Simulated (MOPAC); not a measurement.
# How the settings of MOPAC move a run on KF

Simulated with MOPAC 23.2.5. This is a test of settings. The cell was built from a prototype and was relaxed with r2SCAN in plane waves (unnamed code). Not every such cell is a known phase. All runs are without spin polarisation.

The symmetry is P6_3/mmc (No. 194, hexagonal); conventional cell a = 3.660 Å, c = 6.479 Å, 18.79 Å³ an atom. K has 6 F at 2.66 Å; F has 6 K at 2.66 Å.

The base run uses PM7 on a cluster of 72 atoms.

```
PM7 1SCF GRADIENTS AUX(PRECISION=6) THREADS=1
crystal as a cluster of 3x3x2 conventional cells

K 0.000000 1 0.000000 1 0.000000 1
K 0.000000 1 0.000000 1 3.239407 1
F 0.000000 1 2.113064 1 1.619703 1
F 1.829967 1 1.056532 1 4.859110 1
K 0.000000 1 0.000000 1 6.478813 1
K 0.000000 1 0.000000 1 9.718220 1
F 0.000000 1 2.113064 1 8.098517 1
F 1.829967 1 1.056532 1 11.337924 1
K -1.829967 1 3.169597 1 0.000000 1
K -1.829967 1 3.169597 1 3.239407 1
F -1.829967 1 5.282661 1 1.619703 1
F 0.000000 1 4.226129 1 4.859110 1
K -1.829967 1 3.169597 1 6.478813 1
K -1.829967 1 3.169597 1 9.718220 1
F -1.829967 1 5.282661 1 8.098517 1
F 0.000000 1 4.226129 1 11.337924 1
K -3.659935 1 6.339193 1 0.000000 1
K -3.659935 1 6.339193 1 3.239407 1
F -3.659935 1 8.452257 1 1.619703 1
F -1.829967 1 7.395725 1 4.859110 1
K -3.659935 1 6.339193 1 6.478813 1
K -3.659935 1 6.339193 1 9.718220 1
F -3.659935 1 8.452257 1 8.098517 1
[... 35 lines left out ...]
F 5.489902 1 5.282661 1 1.619703 1
F 7.319870 1 4.226129 1 4.859110 1
K 5.489902 1 3.169597 1 6.478813 1
K 5.489902 1 3.169597 1 9.718220 1
F 5.489902 1 5.282661 1 8.098517 1
F 7.319870 1 4.226129 1 11.337924 1
K 3.659935 1 6.339193 1 0.000000 1
K 3.659935 1 6.339193 1 3.239407 1
F 3.659935 1 8.452257 1 1.619703 1
F 5.489902 1 7.395725 1 4.859110 1
K 3.659935 1 6.339193 1 6.478813 1
K 3.659935 1 6.339193 1 9.718220 1
F 3.659935 1 8.452257 1 8.098517 1
F 5.489902 1 7.395725 1 11.337924 1
Tv 10.979804 1 -0.000000 1 0.000000 1
Tv -5.489902 1 9.508790 1 0.000000 1
Tv 0.000000 1 0.000000 1 12.957627 1
```

Command: `mopac run.mop`. It took 2.2 s on 1 thread of Arm Neoverse V1, on a shared host, peak memory 0.028 GiB.

It converged with a gap of 13.22 eV. MOPAC's gap is a Hartree-Fock orbital gap, usually far wider than a measured one, and its energy is the heat of formation.

Each further run moved one setting: method (Hamiltonian); SCFCRT (SCF criterion); cluster (size of the cluster in conventional cells). Changes are from the base run, which isn't itself converged in every setting; energies of another Hamiltonian, functional, basis or charge aren't compared.

```json
{"setting": "method = PM3", "how it ended": "converged", "gap change (eV)": "1.35", "energy change (meV/atom)": "–", "time (s)": "2.4"}
{"setting": "method = MNDO", "how it ended": "converged", "gap change (eV)": "0.16", "energy change (meV/atom)": "–", "time (s)": "2.4"}
{"setting": "method = RM1", "how it ended": "refused", "gap change (eV)": "–", "energy change (meV/atom)": "–", "time (s)": "0.05"}
{"setting": "method = PM6-D3H4", "how it ended": "converged", "gap change (eV)": "-0.17", "energy change (meV/atom)": "–", "time (s)": "2.3"}
{"setting": "SCFCRT = 1e-2 (poor on purpose)", "how it ended": "converged", "gap change (eV)": "0.00", "energy change (meV/atom)": "0.0", "time (s)": "2.2"}
{"setting": "cluster = 1x1x1 (poor on purpose)", "how it ended": "refused", "gap change (eV)": "–", "energy change (meV/atom)": "–", "time (s)": "0.05"}
```

With method = RM1 nothing was computed: the Hamiltonian has no parameters for an element here. SCFCRT = 1e-2 changes nothing that matters here. With cluster = 1x1x1 nothing was computed: the program stopped at its input check.

The end of the log, shortened, for method = RM1:

```
    NO.       ATOM           X           Y           Z
  F: (RM1): G.B. ROCHA, R.O. FREIRE, A.M.SIMAS, J.J.P. STEWART, J. COMP. CHEM. 27, 1101 (2006)
 DATA ARE NOT AVAILABLE FOR ELEMENT NO. 19
          SOME ELEMENTS HAVE BEEN SPECIFIED FOR WHICH
          NO PARAMETERS ARE AVAILABLE.  CALCULATION STOPPED.
          Parameters for some elements are missing
           Empirical Formula: K36 F36  =    72 atoms
 *     Error and normal termination messages reported in this calculation     *
 * Parameters for some elements are missing                                   *
 * JOB ENDED NORMALLY                                                         *
 TOTAL JOB TIME:             0.01 SECONDS
 == MOPAC DONE ==
```
